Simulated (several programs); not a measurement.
What each method gives for HgF₂ (1T monolayer)

A free-standing 1T monolayer of HgF₂, relaxed with r2SCAN in the unnamed code, was computed with several methods. The sheet's in-plane cell has a = 3.642 Å, b = 3.642 Å (γ = 120.0°), and its outermost atoms lie 1.95 Å apart along the normal. Around Hg lie 6 F at 2.32 Å; around F lie 3 Hg at 2.32 Å. Computed, not measured; no magnetism was allowed, and whether the structure is a known phase isn't checked.

```cif
data_structure
_symmetry_space_group_name_H-M 'P 1'
_symmetry_Int_Tables_number 1
_cell_length_a 3.6416
_cell_length_b 3.6416
_cell_length_c 28.0274
_cell_angle_alpha 90.000
_cell_angle_beta 90.000
_cell_angle_gamma 120.000
_cell_volume 321.88
loop_
_atom_site_label
_atom_site_type_symbol
_atom_site_fract_x
_atom_site_fract_y
_atom_site_fract_z
_atom_site_occupancy
Hg1 Hg 0.00000 0.00000 0.32111 1
F1 F 0.33333 0.66667 0.35593 1
F2 F 0.66667 0.33333 0.28630 1
```
Two periodic directions, a and b.

Gaps and times are for a single point on this cell. Times are rough, from shared hosts (AMD EPYC 7R13 Processor; Arm Neoverse V1; NVIDIA H100 80GB HBM3), and each method has its own mesh and cell size. PM6 (MOPAC), PM7 (MOPAC), GFN1-xTB (tblite), GFN2-xTB (tblite) treat a cluster of cells at its zone centre, which samples few k points: where these miss a band edge, the gap comes out too large for that reason alone. Gaps from k meshes are read at a limited set of points (mesh, symmetry points, PBE's band edges), so each method's own least gap may be somewhat smaller. xTB and the PM methods were fitted mostly to molecules, and can miss a solid's gap by electronvolts. Minimal bases can be far off for gaps. Times of the plane-wave ladder aren't listed, since it ran on unlike processors and cards. GLLB-SC's gap includes the derivative discontinuity. d marks a direct gap, i an indirect one (no mark: not told apart).

| method | kind | gap (eV) | atoms computed | processor time |
| --- | --- | --- | --- | --- |
| PM6 (MOPAC) | semi-empirical | 9.41 | cluster | – |
| PM7 (MOPAC) | semi-empirical | 8.76 | cluster | – |
| GFN1-xTB (tblite) | tight binding | 2.36 | cluster | – |
| GFN2-xTB (tblite) | tight binding | 3.99 | cluster | – |
| light PBE (260 eV and a coarse mesh) | light plane-wave | 1.88 d | 3 | 2.8 s |
| PBE/single zeta (GPAW) | small basis | 1.68 d | 3 | – |
| LDA | semilocal | 1.71 d | 3 | – |
| PBE | semilocal | 1.85 d | 3 | – |
| PBE+SOC | semilocal | 1.59 d | 3 | – |
| r2SCAN | semilocal | 2.32 d | 3 | – |
| Hartree-Fock | exact exchange | 12.88 d | 3 | – |
| PBE0 | hybrid | 4.38 d | 3 | – |
| HSE06 | hybrid | 3.62 d | 3 | – |
| r2SCAN0 | hybrid | 4.75 d | 3 | – |
| HSE06+SOC | hybrid | 3.36 d | 3 | – |
| GLLB-SC (GPAW) | model potential | 4.04 | 3 | – |

Against HSE06 (3.62 eV) and with closed or daggered gaps left aside, the nearest gap at the points sampled is that of HSE06+SOC (-0.26 eV) and the farthest that of Hartree-Fock (+9.26 eV). HSE06 is only a yardstick of convenience, and nearness to it can be luck.

Only the rows marked +SOC include spin-orbit coupling.
